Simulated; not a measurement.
## Structures of CuPt₃: which is lowest?

Plane-wave DFT with scalar-relativistic PAW potentials, cutoff 420 eV, Γ-centred meshes chosen by cell and gap, Gaussian smearing with energies taken to zero width. Every cell was relaxed (cell and atoms) in a run of its own, within the symmetry of its start. Functional: PBE.

Relaxed structures (starts from databases or built by putting these elements on another compound's sites):
A. Pm-3n, 8 atoms in the computed cell, a = 4.983 Å; sites (symmetry × multiplicity) Cu m-3. × 2, Pt -4m.2 × 6; start: built
B. P6_3/mmc, 8 atoms in the computed cell, a = 5.477 Å, c = 4.574 Å; sites (symmetry × multiplicity) Cu -6m2 × 2, Pt mm2 × 6; start: built

Problem. Rank them by energy. Could pressure change the order?

Solution.
```csv
structure,group,E − E(lowest) (meV/atom),V (Å³/atom),gap on mesh (eV)
B,P6_3/mmc,0.0,14.85,0.00
A,Pm-3n,291,15.46,0.00
```

B is lowest, 291 meV/atom under A. The lowest is also the densest of these, so pressure wouldn't bring one of the others in at first order. Other structures may lie lower than all of these, and vibrations aren't counted.

Spin-orbit coupling is left out, which matters for the bands of heavy elements.

Cost: of two timed runs behind this (PBE cell relaxation; inputs of 8 atoms), the shorter needed 29 s of wall time and the longer 6.8 min, on one thread of AMD EPYC 9B45 (Zen 5) or Arm Neoverse V1. Launch command: `dft run input.yaml --threads 1 --pin off --max-ram 2560MiB --backend cpu --events-out ev --progress --plain --runs-dir out`. The hosts were shared, and the program was a development build.
